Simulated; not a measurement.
All numbers below come from an electronic-structure code, DFT PBE, scalar-relativistic, plane waves, PAW. Settings: cutoff 420 eV, Γ-centred meshes spaced at most about 0.3 Å⁻¹, and about 0.25 Å⁻¹ or finer for metals (2π included), Gaussian smearing. No spin polarisation.

All energies are static (0 K, no zero-point motion).

Problem. Which of these relaxed structures of IrRh5 is the lowest in energy?
A.

Space group P-62m (No. 189). a = 4.722 Å, b = 4.722 Å, c = 4.401 Å, α = 90.00°, β = 90.00°, γ = 120.00°
| atom | site | symmetry | x | y | z |
| --- | --- | --- | --- | --- | --- |
| Ir | 1a | -62m | 0.0000 | 0.0000 | 0.0000 |
| Rh | 2c | -6.. | 0.6667 | 0.3333 | 0.0000 |
| Rh | 3g | m2m | 0.3308 | 0.0000 | 0.5000 |

B.

Space group P4/mmm (No. 123). a = 2.714 Å, b = 2.714 Å, c = 11.506 Å, α = 90.00°, β = 90.00°, γ = 90.00°
```csv
atom,site,symmetry,x,y,z
Ir,1a,4/mmm,0.0000,0.0000,0.0000
Rh,2g,4mm,0.0000,0.0000,0.6655
Rh,2h,4mm,0.5000,0.5000,0.8340
Rh,1d,4/mmm,0.5000,0.5000,0.5000
```

Solution. B. The other, A, lies 36 meV/atom higher. Counting all near atoms (those within 1.25 times the shortest distance at each site): B has Ir 12, Rh 12; A has Ir 12, Rh 12. Both come from invented guesses. Shaken at random and relaxed again, B came back.

These runs have no spin–orbit coupling, which can matter for Ir. Cells without such a test can be saddle points. Some candidate types were left out of the draw beforehand, so a known form may be missing.
